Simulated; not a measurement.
## What DFT gives for Sn$_{2}$F$_{3}$

```
Sn F
1.0
     0.00000    3.48753    0.00000
     7.01272   -1.74376    0.00000
     1.59154    0.00000   -6.46499
Sn F
4 6
Direct
  0.09050 0.18100 0.20540
  0.90950 0.81900 0.79460
  0.65866 0.31732 0.68598
  0.34134 0.68268 0.31402
  0.16450 0.32900 0.89020
  0.83550 0.67100 0.10980
  0.17330 0.34660 0.43680
  0.82670 0.65340 0.56320
  0.49590 0.99180 0.74340
  0.50410 0.00820 0.25660
```

Level: PBE, no spin polarisation; 420 eV; 6×6×4 Γ-centred mesh; fermi-dirac occupations (width 0.1 eV); the program, fixed geometry.

(1) Where is the largest force?

(2) What happens at the Fermi level?

(3) What is the formation energy?

(4) Describe some of the short contacts.

(5) What does the stress say?

Origin: a known structure type with other elements, at an estimated volume, so it need not be a known compound. Caveats: many states at the Fermi level without spin polarisation, so a magnetic state may lie lower; the k mesh is coarse if the cell is a metal; atoms or cell far from equilibrium.

## Answers

(1) The largest is on F9 (and as large on other atoms): 1.34 eV/Å, components (1.24, 0.00, 0.51). It makes 124° with the line to a nearest neighbour, Sn2 at 2.10 Å.

(2) It is a metal, with about 4.2 states/eV a cell as the mean within 0.25 eV of the Fermi level, mostly Sn p (74 %).

(3) -1.10 eV an atom against the elements' usual phases (free molecules for gases, crystals otherwise, with no correction for O₂ or N₂), so it is bound against them; other compounds may still compete. Relaxing would lower it.

(4) Sn–F at 2.10 Å: least valence density 0.53 e/Å³ and ELF 0.17 there. Both are smooth PAW fields, read partly inside the augmentation spheres.

(5) The pressure is 33.4 GPa (compression positive), so with the atoms held at these fractions the cell would first expand; the forces are large, so a full relaxation may end otherwise. The principal stresses 29.5, 33.0, 37.8 GPa differ, so its shape would change too.

The run behind this (10 atoms in its input) needed 54 s (wall time) on one thread (processor not recorded). The program was a development build.
